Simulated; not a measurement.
Theory: DFT PBE, scalar-relativistic, plane waves, PAW. Settings: cutoff 420 eV, Γ-centred meshes spaced at most about 0.3 Å⁻¹, and about 0.25 Å⁻¹ or finer for metals (2π included), Gaussian smearing. No spin polarisation.

Each guess is relaxed in cell and atoms at zero pressure, on a coarse mesh first where it starts far from rest and then on a converged one. The steps can't lower the symmetry of the start, but it can rise. Energies are static (0 K, no zero-point motion).

Two unrelaxed guesses for Sc₃PN₂:

A.

Space group P6/mmm (No. 191). a = 5.315 Å, b = 5.315 Å, c = 4.040 Å, α = 90.00°, β = 90.00°, γ = 120.00°
```json
{"atom": "Sc", "site": "3g", "symmetry": "mmm", "x": "0.5000", "y": "0.5000", "z": "0.5000"}
{"atom": "P", "site": "1a", "symmetry": "6/mmm", "x": "0.0000", "y": "0.0000", "z": "0.0000"}
{"atom": "N", "site": "2c", "symmetry": "-6m2", "x": "0.6667", "y": "0.3333", "z": "0.0000"}
```

B.

Space group P-3m1 (No. 164). a = 5.036 Å, b = 5.036 Å, c = 5.220 Å, α = 90.00°, β = 90.00°, γ = 120.00°
```tsv
atom	site	symmetry	x	y	z
Sc	3e	.2/m.	0.5000	0.5000	0.0000
P	1b	-3m.	0.0000	0.0000	0.5000
N	2d	3m.	0.3333	0.6667	0.1900
```

**Question.** Which guess leads to the lower structure, and by how much?

**Answer.** Both fall into one structure. A: P6/mmm at 16.5 Å³/atom → P6/mmm at 14.5 Å³/atom; B: P-3m1 at 19.1 Å³/atom → P6/mmm at 14.5 Å³/atom. Conventional cell: a = 5.870 Å, c = 2.916 Å. Sc is surrounded by 4 N at 2.24 Å, 6 Sc at 2.92–2.93 Å and 4 P at 3.28 Å; P is surrounded by 2 P at 2.92 Å and 12 Sc at 3.28 Å; around N lie 6 Sc at 2.24 Å.

```cif
data_structure
_symmetry_space_group_name_H-M 'P 1'
_symmetry_Int_Tables_number 1
_cell_length_a 5.8700
_cell_length_b 5.8700
_cell_length_c 2.9158
_cell_angle_alpha 90.000
_cell_angle_beta 90.000
_cell_angle_gamma 120.000
_cell_volume 87.01
loop_
_atom_site_label
_atom_site_type_symbol
_atom_site_fract_x
_atom_site_fract_y
_atom_site_fract_z
_atom_site_occupancy
Sc1 Sc 0.50000 0.50000 0.50000 1
Sc2 Sc 0.50000 0.00000 0.50000 1
Sc3 Sc 0.00000 0.50000 0.50000 1
P1 P 0.00000 0.00000 0.00000 1
N1 N 0.66667 0.33333 0.00000 1
N2 N 0.33333 0.66667 0.00000 1
```

Ends held by symmetry can be saddle points. This end isn't the lowest form computed: that has space group Cmmm (No. 65) and lies 178 meV/atom below it. Some types were kept out of the candidates beforehand, so the set may lack a known form.
